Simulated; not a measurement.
All numbers below come from DFT PBE, scalar-relativistic, plane waves, PAW. All cells share a 420 eV cutoff and Γ-centred k meshes spaced about 0.3 Å⁻¹ or finer (0.25 for metals, 2π included). No spin polarisation.

These are static total energies at zero pressure.

Two relaxed structures of Hg2I:

A.

```
CELL_PARAMETERS angstrom
4.34604 0.00000 0.00000
-2.17302 3.76378 0.00000
0.00000 0.00000 12.25251
ATOMIC_POSITIONS crystal
Hg 0.33333 0.66667 0.32315
Hg 0.66667 0.33333 0.82315
Hg 0.00000 0.00000 0.68706
Hg 0.00000 0.00000 0.18706
I 0.33333 0.66667 0.98978
I 0.66667 0.33333 0.48978
```

B.

```
CELL_PARAMETERS angstrom
2.06653 -6.27136 0.00000
2.06653 6.27136 0.00000
0.00000 0.00000 7.59827
ATOMIC_POSITIONS crystal
Hg 0.00000 0.00000 0.00000
Hg 0.00000 0.00000 0.50000
Hg 0.39154 0.60846 0.75000
Hg 0.60846 0.39154 0.25000
I 0.71228 0.28772 0.75000
I 0.28772 0.71228 0.25000
```

Task: Which form is favoured at zero pressure, and by what margin per atom?

Result: A is lower, by 42 meV/atom. A has space group P6_3mc (No. 186), 33.4 Å³/atom and no gap on its mesh; B has space group Cmcm (No. 63), 32.8 Å³/atom and no gap. Counting I atoms around Hg (those within 1.25 times the shortest such distance or 1.15 times the sum of covalent radii; the shortest distance is added where it is long for a bond; a slash parts the counts of unlike sites), A has Hg 3 from 3.2 Å/3 from 3.5 Å and B has Hg 2/6 from 3.9 Å. In A, around Hg on its first site lie 3 Hg at 3.01 Å and 3 I at 3.23 Å; Hg on its second site has 3 Hg at 3.01 Å and 3 I at 3.48 Å; I is surrounded by 3 Hg at 3.23 Å and 3 Hg at 3.48 Å. In B, Hg on a site of symmetry 2/m has 4 Hg at 3.12 Å; Hg on a site of symmetry m2m has 2 I at 3.05 Å and 4 Hg at 3.12 Å; around I lie 2 Hg at 3.05 Å. Both come from trial cells of a structure search, whose lowest cell (P-3m1, 32.9 Å³/atom) lies 36 meV/atom below the lower of the two.

Weakly bound directions are ill-defined at this level, which has no dispersion term (Cmcm), and this can change margins and order among such cells. Spin–orbit coupling, which can matter for Hg and I, is left out. Cells relaxed within their symmetry can be saddle points. Some types were kept out of the candidates beforehand, so the set may lack a known form.

Cost: 3 of the runs behind this (PBE cell relaxation; inputs of 3 to 6 atoms) took 60 s to 4.9 min of wall time each, on one thread of Arm Neoverse V2. Launch command: `dft run input.yaml --threads 1 --pin off --max-ram 2560MiB --backend cpu --events-out ev --progress --plain --runs-dir out`. The hosts were shared, so the times are rough. The program was a development build.
